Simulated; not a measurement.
# Notes on LaGeAu

```
CELL_PARAMETERS angstrom
2.24632 3.89074 0.00000
-2.24632 3.89074 0.00000
0.00000 0.00000 7.78247
ATOMIC_POSITIONS crystal
Ge 0.33330 0.33340 0.45820
Ge 0.66660 0.66670 0.95820
Au 0.33330 0.33340 0.00140
Au 0.66660 0.66670 0.50140
La 0.00000 0.00000 0.25000
La 0.00000 0.00000 0.75000
```

Level: PBEsol, no spin polarisation; 420 eV; 7×7×4 Γ-centred mesh; cold occupations (width 0.0726 eV); the program, fixed geometry.

Formation energy: -0.89 eV an atom against the elements' usual phases (free molecules for gases, crystals otherwise, with no correction for O₂ or N₂), so it is bound against them; other compounds may still compete. Relaxing would lower it.
Forces: The largest is on La5 (and as large on other atoms): 0.46 eV/Å, components (0.00, 0.00, -0.46). It makes 122° with the line to a nearest neighbour, Ge1 at 3.06 Å.
Charges: Bader charges in e: La +1.48, Ge -0.44, Au -1.04. In the mean La gives up most and Au takes most.
Stress: The pressure is 1.2 GPa (compression positive), so with the atoms held at these fractions the cell would first expand.
Electronic structure: It is a metal, with about 0.75 states/eV a cell as the mean within 0.25 eV of the Fermi level, mostly La d (60 %) and Ge p (12 %).

Origin: a known structure type with other elements, at an estimated volume, so it need not be a known compound. Caveats: f levels without a U or exact exchange are poorly placed.

Time and hardware: the run behind this (6 atoms in its input) took 88 s of wall time on one thread (processor not recorded). The program was a development build.
